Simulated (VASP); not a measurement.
NbTe2:

```
Nb Te
1.0
     4.06290    0.00000    0.00000
    -2.03145    3.51857    0.00000
     0.00000    0.00000    6.55430
Nb Te
1 2
Direct
  0.00000 0.00000 0.00000
  0.33333 0.66667 0.25200
  0.66667 0.33333 0.74800
```

Measurements of this composition are mostly on another form, of space group No. 12.

Base run:

| Item | Value |
| --- | --- |
| Program | VASP 6.6.1 |
| Functional | PBEsol |
| Potentials or basis | VASP PAW PBE potentials, release 64 (Nb_sv, Te) |
| Cutoff | 520 eV |
| k mesh | 5 × 5 × 3 |
| Occupations | gaussian, width 0.05 eV |
| Spin | collinear spin, ferromagnetic start |
| Starting moments | [0.5, 0.0, 0.0] μB |
| Fixed moment | 2 μB |

Its results: pressure -4.8 GPa; net moment 2.00 μB per cell; site moments Nb +1.16; Te +0.10 μB; largest force 0.102 eV/Å.

Problem. The run is repeated on the same cell with these changes: fixed moment from 2 μB to none; hubbard terms from none to Nb d U = 8 eV. What comes out?

Solution. Pressure -3.4 GPa; net moment 0.10 μB per cell; site moments Nb +0.12; Te -0.02 μB; largest force 0.284 eV/Å.

Caveats: the PAW data sets were made with another functional, which shifts forces and pressure a little; this functional lacks dispersion, which binds the layers, so the pressure and a relaxed spacing across them are unreliable; the moment is held away from its start (some runs); the total moment is fixed, so each spin has its own Fermi level (some runs); the U is typed as a test and isn't derived for this compound (some runs).

Wall times with 3 atoms in the input: PBEsol single point, 43 s; PBEsol+U single point, 76 s. They ran on one MPI rank of Intel Xeon Platinum 8259CL (Skylake/Cascade Lake). Launch command: `mpirun -np 1 vasp_std > vasp.out`. The times give a sense of scale, and aren't a controlled comparison. The hosts were shared, so the times are rough.
